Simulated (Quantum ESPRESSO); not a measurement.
PtS in Quantum ESPRESSO: the effect of target pressure

Crystal: PtS.

```
Pt S
1.0
     0.00000    2.66755    2.66755
     2.66755    0.00000    2.66755
     2.66755    2.66755    0.00000
Pt S
1 1
Direct
  0.50000 0.50000 0.50000
  0.00000 0.00000 0.00000
```

The cell comes from a database or a generator and needn't be the stable form of this composition.

Alike in all runs:

| Item | Value |
| --- | --- |
| Program | Quantum ESPRESSO 7.5 |
| Task | phonons |
| Functional | LDA |
| Potentials or basis | GBRV 1.5 LDA |
| Cutoff | 612 eV |
| Density cutoff | 4898 eV |
| k mesh | 6 × 6 × 6, shifted |
| Occupations | fermi-dirac, width 0.05 eV |
| Spin | no spin polarisation |

Each run relaxes the cell or the atoms first.

```csv
target pressure,relaxed volume (Å³/atom),highest phonon frequency (cm⁻¹)
0 GPa,15.12,283
10 GPa,14.42,318
25 GPa,?,?
50 GPa,12.69,419
```

Task: What does the run with target pressure 25 GPa give?

Result: Relaxed volume 13.62 Å³/atom; highest phonon frequency 363 cm⁻¹.

Worked out: A straight line through the other rows of the relaxed volume, of slope -0.0471 Å³/atom per GPa, gives 13.84 Å³/atom, against the run's 13.62. A straight line through the other rows of the highest phonon frequency, of slope 2.66 cm⁻¹ per GPa, gives 353 cm⁻¹, against the run's 363.

Caveats: the mesh is thin for the phonons of a metal; the volume moved by over 15 % at a fixed basis, so the end points are rough; the cell is more than 3 GPa from zero pressure, which shifts response properties (some runs).

Run times: 4 timed runs behind this (LDA phonon) took 8.3 to 11 min of wall time each, on one thread of AMD EPYC 7571. The hosts were shared with other jobs, which can slow a run.
